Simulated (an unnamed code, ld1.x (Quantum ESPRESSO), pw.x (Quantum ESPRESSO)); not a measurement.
**From atom to crystal: PAW potential for boron (B)**

```json
{
  "Element": "boron",
  "Generator": "ld1.x (Quantum ESPRESSO) 7.5",
  "Type": "PAW",
  "Functional": "PBE",
  "Relativity": "scalar-relativistic",
  "Frozen core": "[He]",
  "Valence charge": "3",
  "Reference configuration": "2s2 2p1",
  "Partial waves": "2s (bound): rcut 0.90, rcutus 1.20 bohr; 2s channel at -0.15 Ry: rcut 0.90, rcutus 1.20 bohr; 2p (bound): rcut 2.40, rcutus 2.60 bohr; 2p channel at 4.05 Ry: rcut 2.40, rcutus 2.60 bohr; 3d channel at 0.05 Ry: rcut 1.70, rcutus 1.95 bohr",
  "Local potential": "all-electron potential smoothed inside 1.25 bohr (lloc = -2)",
  "Core correction": "none",
  "Augmentation charge": "PSQ, inside the norm-conserving radii"
}
```

Atomic tests: cutoffs needed: 18 Ry and 30 Ry (the cutoffs (Ry, on a coarse ladder) from which the occupation-weighted sum of valence levels, in a spherical-Bessel basis at the reference potential, stays within 10 and 1 mRy of its value at 400 Ry); ghost test: no extra level below or beside the all-electron valence levels (s, p, d, f tested) (spherical-Bessel basis up to 400 Ry, 20 bohr box); largest excitation error: +5.1 meV (all-electron minus pseudo) for 2s1 2p0, out of 7 test configurations.

Crystal test: bcc B in pw.x 7.5, no spin, 18³ k-points, Fermi–Dirac smearing 0.01 Ry, cutoffs 40/460 Ry. The lattice is a test structure that the element need not adopt, and mesh and smearing are coarse.

pw.x input:

```
&control
  calculation='scf', prefix='x', pseudo_dir='./', outdir='./tmp', tstress=.true., disk_io='low'
/
&system
  ibrav=0, nat=1, ntyp=1, ecutwfc=40, ecutrho=460, nbnd=8,
  occupations='smearing', smearing='fd', degauss=0.01
/
&electrons
  conv_thr=1e-09, mixing_beta=0.4, electron_maxstep=70
/
ATOMIC_SPECIES
B 1.0 B.UPF
CELL_PARAMETERS angstrom
  -1.15592406 1.15592406 1.15592406
  1.15592406 -1.15592406 1.15592406
  1.15592406 1.15592406 -1.15592406
ATOMIC_POSITIONS crystal
B 0.0000 0.0000 0.0000
K_POINTS automatic
18 18 18 0 0 0
```

```bash
pw.x < B.scf.in > B.scf.out
```

**Question.** How does the run end?

**Answer.** It converges; the pressure is -3.78 GPa against -1.02 GPa from all-electron LAPW. The largest radius (2.60 bohr) exceeds half the bond length (1.89 bohr), so the spheres overlap, which is one possible source of error among others. The log shows:

```
     using ibrav=0 with symmetry is DISCOURAGED, use correct ibrav instead
     lattice parameter (alat)  =       3.7835  a.u.
     unit-cell volume          =      41.6912 (a.u.)^3
     number of electrons       =         3.00
     number of Kohn-Sham states=            8
     kinetic-energy cutoff     =      40.0000  Ry
     charge density cutoff     =     460.0000  Ry
     scf convergence threshold =      1.0E-09
     Exchange-correlation= SLA  PW   PBX  PBC
     number of k points=   195  Fermi-Dirac smearing, width (Ry)=  0.0100
     iteration #  1     ecut=    40.00 Ry     beta= 0.40
     c_bands:  1 eigenvalues not converged
     total energy              =     -11.33827403 Ry
     estimated scf accuracy    <       0.00029708 Ry
     iteration #  2     ecut=    40.00 Ry     beta= 0.40
     total energy              =     -11.34001304 Ry
     estimated scf accuracy    <       0.00009842 Ry
     iteration #  3     ecut=    40.00 Ry     beta= 0.40
     total energy              =     -11.34024034 Ry
     estimated scf accuracy    <       0.00000073 Ry
     iteration #  4     ecut=    40.00 Ry     beta= 0.40
     total energy              =     -11.34024750 Ry
     estimated scf accuracy    <       0.00000012 Ry
     iteration #  5     ecut=    40.00 Ry     beta= 0.40
     total energy              =     -11.34024800 Ry
     estimated scf accuracy    <       0.00000002 Ry
     iteration #  6     ecut=    40.00 Ry     beta= 0.40
     the Fermi energy is    13.5002 ev
!    total energy              =     -11.34024803 Ry
     estimated scf accuracy    <          1.8E-10 Ry
     smearing contrib. (-TS)   =      -0.00105749 Ry
     The total energy is F=E-TS. E is the sum of the following terms:
     one-electron contribution =       4.28144518 Ry
     hartree contribution      =       0.02106747 Ry
     xc contribution           =      -2.16517923 Ry
     ewald contribution        =      -7.49711649 Ry
     one-center paw contrib.   =      -5.97940748 Ry
     convergence has been achieved in   6 iterations
          total   stress  (Ry/bohr**3)                   (kbar)     P=      -37.80
```

Time and hardware: one of the runs behind this took 1.1 s of wall time on one thread of Arm Neoverse V2. The machine was shared with other jobs, which can slow a run.
